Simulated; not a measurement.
Below is a relaxed structure of CuI. The cell was found from a structure generator's guess, not taken from experiment.

Method: DFT PBE, scalar-relativistic, plane waves, PAW. Cutoff 420 eV, Γ-centred mesh, Gaussian smearing, no spin polarisation.

```yaml
crystal:
  lattice:
    - [5.51588, 0.00000, 0.00000]
    - [0.00000, 5.51588, 0.00000]
    - [0.00000, 0.00000, 5.51588]
  atoms:
    - { symbol: Cu, position: [0.00000, 0.50000, 0.00000] }
    - { symbol: Cu, position: [0.00000, 0.00000, 0.50000] }
    - { symbol: Cu, position: [0.50000, 0.00000, 0.00000] }
    - { symbol: I, position: [0.50000, 0.00000, 0.50000] }
    - { symbol: I, position: [0.50000, 0.50000, 0.00000] }
    - { symbol: I, position: [0.00000, 0.50000, 0.50000] }
```

Formation energies are uncorrected and refer to the elements' standard structures at the same level.

**Question.** Find its symmetry and describe it.

**Answer.** Pm-3m (No. 221). Conventional cell: a = 5.516 Å. Cu has 4 I at 2.76 Å; I has 4 Cu at 2.76 Å.

**Question.** How far does it lie from the elements in energy?

**Answer.** +0.26 eV/atom. It can't be a ground state, since the elements alone are lower.

**Question.** Is it a metal?

**Answer.** Yes, bands cross the Fermi level on the 8×8×8 mesh.

**Question.** From what recipe could a structure generator have reached it?

**Answer.** One such recipe: 4-connected net, two elements alternating (Pm-3m, No. 221). Other recipes can lead to the same cell.

The last run used an 8×8×8 mesh for its 6-atom cell and Gaussian smearing of 0.10 eV. These runs have no spin–orbit coupling, which can matter for I. No Hubbard U is applied to the 3d shell of Cu. The reference form of I is held partly by dispersion forces, which this level lacks. Symmetry constrained the relaxation, so the result can be a saddle point.

Wall time of the runs with 6 atoms in the input, where recorded: PBE single point, 45 s; PBE cell relaxation (2 runs), 2.4 to 2.9 min each. They ran on one thread of Intel Xeon at 2.5 GHz (Skylake/Cascade Lake). Launch command: `dft run input.yaml --threads 1 --pin off --max-ram 2560MiB --backend cpu --events-out ev --progress --plain --runs-dir out`. Each time covers all that its run computed. The hosts were shared, so the times are rough. The program was a development build.
